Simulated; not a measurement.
Crystal: GaBi.

```xyz
2
Lattice="0.0000 2.9992 2.9992 2.9992 0.0000 2.9992 2.9992 2.9992 0.0000" Properties=species:S:1:pos:R:3 pbc="T T T"
Ga    0.0000    0.0000    0.0000
Bi    2.9992    2.9992    2.9992
```

The cell was built by a generator and needn't be a form met in nature.

- Program: an electronic-structure code
- Task: relaxation of cell and atoms
- Functional: PBEsol
- Potentials or basis: built-in PAW
- Cutoff: 420 eV (not typed: the program's choice for these potentials)
- k mesh: 8 × 8 × 8
- Occupations: fermi-dirac, width 0.05 eV
- Spin: no spin polarisation

At the start: volume 26.98 Å³/atom.

Question: Where does the relaxation end?

Answer: It ends after 5 steps and the volume is 25.48 Å³/atom (-5.5 %); space group Fm-3m (No. 225, to 0.05 Å).

Step by step:
| step | energy change (eV) | largest force (eV/Å) | volume (Å³) |
| --- | --- | --- | --- |
| 1 | 0.0000 | 0.0000 | 53.96 |
| 2 | -0.0240 | 0.0000 | 49.81 |
| 3 | -0.0286 | 0.0000 | 51.09 |
| 4 | -0.0287 | 0.0000 | 50.97 |
| 5 | -0.0281 | 0.0000 | 50.97 |

Final structure:
```yaml
crystal:
  lattice:
    - [0.00000, 2.94279, 2.94279]
    - [2.94279, 0.00000, 2.94279]
    - [2.94279, 2.94279, 0.00000]
  atoms:
    - { symbol: Ga, position: [0.00000, 0.00000, 0.00000] }
    - { symbol: Bi, position: [0.50000, 0.50000, 0.50000] }
```

Caveat: the plane-wave basis is chosen anew once the cell has moved, so the energies of steps on either side of that aren't comparable; the PAW data sets come from PBE, with cores solved anew for the run's functional, which leaves a small shift of forces and pressure.

A run of the PBEsol cell relaxation behind this (2 atoms in its input) took 7.2 s of wall time on 2 threads of Intel Xeon Platinum 8259CL (Skylake/Cascade Lake), with a peak memory of 0.42 GiB. Command: `dft run input.yaml --threads 2 --pin off --max-ram 5632MiB --backend cpu --events-out ev --progress --plain --runs-dir out`. The host was shared with other jobs. The program was a development build.
